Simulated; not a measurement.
Ti₂C: stable or not

It was reached by relaxing an invented guess, and it needn't be the stable form of this composition.

Method: DFT PBE+D3(BJ), scalar-relativistic, plane waves, PAW. Settings of the last relaxation (3-atom cell): 420 eV, 18×18×10 k points, Gaussian smearing of 0.10 eV, no spin polarisation.

```xyz
3
Lattice="3.0247 0.0000 0.0000 -1.5123 2.6194 0.0000 0.0000 0.0000 4.8384" Properties=species:S:1:pos:R:3 pbc="T T T"
Ti    0.0000    1.7463    3.6739
Ti    1.5123    0.8731    1.1645
C     0.0000    0.0000    0.0000
```

Energies over the elements count from the elements' standard structures at the same level, with no fitted energy shifts.

Task: These tests were run: energy against the elements; phonons at Γ. What do they show?

Result:

```json
{"test": "energy against the elements", "result": "−0.63 eV/atom"}
{"test": "phonons at Γ", "result": "lowest optical mode 249 cm⁻¹"}
```

It fails none of these tests. Whether a mixture of other phases lies lower isn't tested here. Phonons away from Γ weren't computed.

The run for the phonons used an 18×18×10 k mesh and Fermi–Dirac smearing of 0.15 eV.

Wall time of the runs, where recorded: PBE+D3(BJ) single point (2 runs, 3 atoms), 1.2 to 5.5 s each; PBE+D3(BJ) cell relaxation (3 atoms), 30 s; PBE+D3(BJ) phonon run, 5.5 min. They ran on one thread of Arm Neoverse V1. This isn't a like-for-like benchmark. The hosts were shared, so the times are rough. The program was a development build.
